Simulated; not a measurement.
Polymorphs and borrowed structures of SrSiI₆

SrSiI₆ was placed in 8 structures, borrowed from other compounds or built from prototypes, and relaxed with PBEsol and then r2SCAN+rVV10, symmetry kept. Energies are static, from a final single point; gaps are the least over its mesh and special points. Computed values alone, no measurements; non-magnetic cells, some hypothetical.

```csv
start,ends in,volume (Å³/atom),"energy, r2SCAN+rVV10 (meV/atom)","gap, r2SCAN+rVV10 (eV)",shaken (PBEsol)
ZrCrF6 type (No. 139),Fm-3m,51.00,255,metal,falls 166 meV
MoWO6 type (No. 8),Amm2,55.10,0,1.59,falls 10 meV
LaYMg6 type (No. 38),Amm2,37.02,221,metal,falls 226 meV
LaAlH6 type (No. 166),R-3m,43.44,46,0.17,falls 7 meV
MgZrF6 type (No. 225),Fm-3m,51.01,255,metal,falls 166 meV
AlSiNi6 type (No. 123),P4/mmm,34.68,624,metal,not tested
MgTiF6 type (No. 148),R-3,38.34,44,1.11,returns (8 atoms)
KCrF6 type (No. 148),R-3,40.44,27,1.04,returns (8 atoms)
```
Energies count from the lowest cell; the last column tells what a randomly displaced small cell does when relaxed without symmetry, which tests only the distortions that fit it.

Of the symmetric cells the lowest is the one started from MoWO6 type (No. 8), which ends in Amm2 (No. 38), 27 meV an atom below the next (KCrF6 type (No. 148)). Other structures, not tried here, could lie lower.

The start from ZrCrF6 type (No. 139) relaxes into the same structure as MgZrF6 type (No. 225). The cells shaken are PBEsol's, whose volumes can differ from those tabled by ten per cent. The falls are PBEsol's, in meV an atom on the shaken cell's own mesh; a cell that falls isn't a minimum, and its place in the table may change once it distorts.

The cells in order of energy (the first three):
- MoWO6 type (No. 8): Amm2, 55.10 Å³ an atom. Around Sr lie 6 I at 3.23–3.47 Å; around Si lie 4 I at 2.41–2.47 Å; around I lie 1 Si at 2.41 Å; around I lie 2 Sr at 3.23–3.33 Å; around I lie 1 Si at 2.47 Å and 1 Sr at 3.47 Å.
- KCrF6 type (No. 148): R-3, 40.44 Å³ an atom. Sr has 6 I at 3.31 Å; Si has 6 I at 2.69 Å; I has 1 Si at 2.69 Å and 1 Sr at 3.31 Å.
- MgTiF6 type (No. 148): R-3, 38.34 Å³ an atom. Sr is surrounded by 6 I at 3.31 Å; Si is surrounded by 6 I at 2.69 Å; I is surrounded by 1 Si at 2.69 Å and 1 Sr at 3.31 Å.

The lowest symmetric cell:
```
CELL_PARAMETERS angstrom
4.45434 -4.81887 0.00039
4.45434 4.81887 0.00039
-0.00069 0.00000 10.26866
ATOMIC_POSITIONS crystal
Sr 0.06915 0.06915 0.74175
Si 0.06915 0.06915 0.24175
I 0.42800 0.01581 0.24174
I 0.01581 0.42800 0.24174
I 0.55986 0.04878 0.74175
I 0.04878 0.55986 0.74175
I 0.90463 0.90463 0.43535
I 0.90463 0.90463 0.04815
```

No spin-orbit coupling is included; it can move band edges with weight on the heavy atoms by tenths of an eV.

For some runs the program warns that the potential is rough where the density is thin, which bears on the empty states there.

Wall times with 8 atoms in the input: r2SCAN+rVV10 single point (8 runs), 20 to 71 s each; r2SCAN+rVV10 relaxation (8 runs), 51 s to 6.6 min each; PBEsol relaxation (15 runs), 27 s to 7 min each. They ran on 4 threads of various Arm Neoverse and Intel Xeon processors. Launch command: `dft run input.yaml --threads 4 --pin off --max-ram 4608MiB --backend cpu --events-out ev --progress --plain --runs-dir out`. The times give a sense of scale, and aren't a controlled comparison. The hosts were shared, and the program was a development build.
